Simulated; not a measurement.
This run works on a generated trial structure, not on a known crystal.

Input and command of a plane-wave DFT calculation:

```yaml
crystal:
  lattice:
    - [4.2526620816, 0.0, 0.0]
    - [0.0, 4.2526620816, 0.0]
    - [0.0, 0.0, 11.9393040744]
  atoms:
    - { symbol: Cd, position: [0.5, 0.0, 0.8784860607] }
    - { symbol: Cd, position: [0.0, 0.5, 0.1215139393] }
    - { symbol: Cd, position: [0.5, 0.0, 0.365173465] }
    - { symbol: Cd, position: [0.0, 0.5, 0.634826535] }
    - { symbol: Se, position: [0.0, 0.0, 0.5] }
    - { symbol: S, position: [0.0, 0.0, 0.0] }
    - { symbol: S, position: [0.5, 0.5, 0.2431589591] }
    - { symbol: S, position: [0.5, 0.5, 0.7568410409] }
basis:
  ecutwfc: 420
kpoints:
  mp_grid: { grid: [6, 6, 4] }
hamiltonian:
  xc: pbe
scf:
  occupations: { method: gaussian, width: 0.02 }
output:
  forces: true
  stress: true
  eigenvalues: true
relax:
  adjacent_minimum: "off"
  f_tol: 0.01
  max_steps: 80
  cell: { stress_tol: 0.05 }
```

```bash
dft run input.yaml --threads 1 --pin off --max-ram 2560MiB --backend cpu --events-out ev --progress --plain --runs-dir out
```

Processor: Intel(R) Xeon(R) Platinum 8259CL CPU @ 2.50GHz (Skylake/Cascade Lake), 1 thread, on a host shared with other jobs.

Problem. Estimate time, memory and problem size.

Solution. About 2.4 min, peak memory 0.69 GiB. It solves 69 bands at 30 k points (after reduction by symmetry) with about 4191 plane waves (on the last cell), in 23 SCF iterations over 4 ionic steps.
